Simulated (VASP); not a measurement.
# Ag: grain boundary Sigma 5(210)

Ag, interface, 40 atoms in the cell. PBE, bicrystal; PAW potentials Ag (PBE set).

Boundary: Sigma 5(210).

## Input

INCAR.step1:
```
PREC = Accurate ; ENCUT = 380
EDIFF = 1E-7 ; ISMEAR = 1
SIGMA = 0.15 ; ALGO = Normal
LREAL = False ; LASPH = True
NELM = 100 ; LWAVE = False
LCHARG = False ; IBRION = 2
NSW = 30 ; ISIF = 3
EDIFFG = -0.005 ; KPAR = 4
```

INCAR.step2:
```
PREC = Accurate ; ENCUT = 380
EDIFF = 1E-6 ; ISMEAR = 1
SIGMA = 0.15 ; ALGO = Normal
LREAL = Auto ; LASPH = True
NELM = 100 ; LWAVE = False
LCHARG = False ; KPAR = 4
NCORE = 2
```

INCAR.step3, as INCAR.step2 but for:
```
+ IBRION = 2
+ NSW = 50
+ ISIF = 3
+ LATTICE_CONSTRAINTS = .FALSE. .FALSE. .TRUE.
+ EDIFFG = -0.03
```

KPOINTS.step1:
```
k-points
0
Gamma
  14 14 14
```

KPOINTS.step2:
```
k-points
0
Gamma
  8 4 1
```

POSCAR.step1:
```
Ag
1.0
    0.0000000000      2.0427500000      2.0427500000
    2.0427500000      0.0000000000      2.0427500000
    2.0427500000      2.0427500000      0.0000000000
Ag
1
Direct
    0.0000000000      0.0000000000      0.0000000000
```

POSCAR.step2:
```
Ag
1.0
    4.1356325210      0.0000000000      0.0000000000
    0.0000000000      9.2475554470      0.0000000000
    0.0000000000      0.0000000000     18.4951108939
Ag
40
Direct
    0.5000000000      0.5000000000      0.0000000000
    0.0000000000      0.0000000000      0.0000000000
    0.5000000000      0.8000000000      0.0500000000
    0.0000000000      0.3000000000      0.0500000000
    0.0000000000      0.6000000000      0.1000000000
    0.5000000000      0.1000000000      0.1000000000
    0.0000000000      0.9000000000      0.1500000000
    0.5000000000      0.4000000000      0.1500000000
    0.5000000000      0.7000000000      0.2000000000
    0.0000000000      0.2000000000      0.2000000000
    0.0000000000      0.5000000000      0.2500000000
    0.5000000000      0.0000000000      0.2500000000
    0.0000000000      0.8000000000      0.3000000000
    0.5000000000      0.3000000000      0.3000000000
    0.5000000000      0.6000000000      0.3500000000
    0.0000000000      0.1000000000      0.3500000000
    0.5000000000      0.9000000000      0.4000000000
    0.0000000000      0.4000000000      0.4000000000
    0.0000000000      0.7000000000      0.4500000000
    0.5000000000      0.2000000000      0.4500000000
    0.5000000000      0.5000000000      0.5000000000
    0.0000000000      0.0000000000      0.5000000000
    0.5000000000      0.8000000000      0.5500000000
    0.0000000000      0.3000000000      0.5500000000
    0.0000000000      0.6000000000      0.6000000000
    0.5000000000      0.1000000000      0.6000000000
    0.0000000000      0.9000000000      0.6500000000
    0.5000000000      0.4000000000      0.6500000000
    0.5000000000      0.7000000000      0.7000000000
    0.0000000000      0.2000000000      0.7000000000
    0.0000000000      0.5000000000      0.7500000000
    0.5000000000      0.0000000000      0.7500000000
    0.0000000000      0.8000000000      0.8000000000
    0.5000000000      0.3000000000      0.8000000000
    0.5000000000      0.6000000000      0.8500000000
    0.0000000000      0.1000000000      0.8500000000
    0.5000000000      0.9000000000      0.9000000000
    0.0000000000      0.4000000000      0.9000000000
    0.0000000000      0.7000000000      0.9500000000
    0.5000000000      0.2000000000      0.9500000000
```

POSCAR.step3:
```
Ag
1.0
    4.1356325210      0.0000000000      0.0000000000
    0.0000000000      9.2475554470      0.0000000000
    0.0000000000      0.0000000000     18.9951108939
Ag
40
Direct
    0.0000000000      0.9000000000      0.1460516160
    0.0000000000      0.8000000000      0.2921032310
    0.0000000000      0.7000000000      0.4381548470
    0.5000000000      0.9000000000      0.3894709750
    0.0000000000      0.6000000000      0.0973677440
    0.0000000000      0.5000000000      0.2434193590
    0.0000000000      0.4000000000      0.3894709750
    0.5000000000      0.8000000000      0.0486838720
    0.5000000000      0.7000000000      0.1947354870
    0.5000000000      0.6000000000      0.3407871030
    0.0000000000      0.3000000000      0.0486838720
    0.0000000000      0.2000000000      0.1947354870
    0.0000000000      0.1000000000      0.3407871030
    0.5000000000      0.5000000000      0.0000000000
    0.5000000000      0.4000000000      0.1460516160
    0.5000000000      0.3000000000      0.2921032310
    0.5000000000      0.2000000000      0.4381548470
    0.0000000000      0.0000000000      0.0000000000
    0.5000000000      0.1000000000      0.0973677440
    0.5000000000      0.0000000000      0.2434193590
    0.5000000000      0.5000000000      0.4868387190
    0.0000000000      0.0000000000      0.4868387190
    0.0000000000      0.9000000000      0.8407871030
    0.0000000000      0.8000000000      0.6947354870
    0.0000000000      0.7000000000      0.5486838720
    0.5000000000      0.9000000000      0.5973677440
    0.0000000000      0.6000000000      0.8894709750
    0.0000000000      0.5000000000      0.7434193590
    0.0000000000      0.4000000000      0.5973677440
    0.5000000000      0.8000000000      0.9381548470
    0.5000000000      0.7000000000      0.7921032310
    0.5000000000      0.6000000000      0.6460516160
    0.0000000000      0.3000000000      0.9381548470
    0.0000000000      0.2000000000      0.7921032310
    0.0000000000      0.1000000000      0.6460516160
    0.5000000000      0.4000000000      0.8407871030
    0.5000000000      0.3000000000      0.6947354870
    0.5000000000      0.2000000000      0.5486838720
    0.5000000000      0.1000000000      0.8894709750
    0.5000000000      0.0000000000      0.7434193590
```

Commands (each step's output is kept before the next begins):
```
cat potpaw_PBE.64/Ag/POTCAR > POTCAR
cp INCAR.step1 INCAR
cp KPOINTS.step1 KPOINTS
cp POSCAR.step1 POSCAR
mpirun -np 8 vasp_std > vasp.out
rm WAVECAR CHG
cp INCAR.step2 INCAR
cp KPOINTS.step2 KPOINTS
cp POSCAR.step2 POSCAR
mpirun -np 8 vasp_std > vasp.out
rm WAVECAR CHG
cp INCAR.step3 INCAR
cp POSCAR.step3 POSCAR
mpirun -np 8 vasp_std > vasp.out
```

## Result

- Boundary energy (J/m²): 0.50
- Excess volume per area (Å): 0.48
- Boundary area a cell (Å²): 38.24
- Atoms: 40

Limits: one relative shift of the grains was tried, so another may lie lower.

VASP 6.6.1 took 3004 s on 8 cores (Intel Xeon 6975P-C (Granite Rapids)), a shared host.
